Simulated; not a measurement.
Computed with DFT PBE, scalar-relativistic, plane waves, PAW. All cells share a 420 eV cutoff and Γ-centred k meshes spaced about 0.3 Å⁻¹ or finer (0.25 for metals, 2π included). No spin polarisation.

All energies are static (0 K, no zero-point motion).

Two forms of TaGeW6 were relaxed alike.

A.

```xyz
8
Lattice="6.3464 0.0000 0.0000 0.0000 6.3464 0.0000 0.0000 0.0000 3.2234" Properties=species:S:1:pos:R:3 pbc="T T T"
Ta    0.0000    0.0000    0.0000
Ge    3.1732    3.1732    0.0000
W     4.7488    1.5976    1.6117
W     1.5976    4.7488    1.6117
W     0.0000    3.1732    0.0000
W     1.5976    1.5976    1.6117
W     3.1732    0.0000    0.0000
W     4.7488    4.7488    1.6117
```

B.

```xyz
8
Lattice="5.0755 0.0000 0.0000 0.0000 5.0755 0.0000 0.0000 0.0000 5.0755" Properties=species:S:1:pos:R:3 pbc="T T T"
Ta    2.5378    2.5378    2.5378
Ge    0.0000    0.0000    0.0000
W     0.0000    2.5378    3.8113
W     2.5378    1.2642    0.0000
W     3.8113    0.0000    2.5378
W     0.0000    2.5378    1.2642
W     2.5378    3.8113    0.0000
W     1.2642    0.0000    2.5378
```

Question: Which would you expect to be lower, and how large is the difference?

Answer: They are level within the accuracy (2 meV/atom apart, with A the lower in these runs). A has space group P4/mmm (No. 123), 16.2 Å³/atom and no gap on its mesh; B has space group Pm-3 (No. 200), 16.3 Å³/atom and no gap. Counting Ta or W atoms around Ge (for each partner element, those within 1.25 times its shortest distance or 1.15 times the sum of covalent radii, where it is the nearest in units of that sum or under 1.3; a plus sign parts groups by distance over the sum of covalent radii), A has Ge 8+4 and B has Ge 12. Even the lower one lies +0.16 eV/atom against the reference forms of the elements (uncorrected), so neither is stable at this level. Both come from trial cells of a structure search, whose lowest cell (P4mm, 16.2 Å³/atom) lies 69 meV/atom below the lower of the two.

For metals, differences of a few meV/atom aren't resolved. Spin–orbit coupling, which can matter for Ta and W, is left out. With atoms moved at random, A and B came back. Some types were kept out of the candidates beforehand, so the set may lack a known form.

Timing: 3 of the runs behind this (PBE cell relaxation; inputs of 8 atoms) took 62 s to 5 min of wall time each, on one thread of Arm Neoverse V2. Launch command: `dft run input.yaml --threads 1 --pin off --max-ram 2560MiB --backend cpu --events-out ev --progress --plain --runs-dir out`. The hosts were shared with other jobs. The program was a development build.
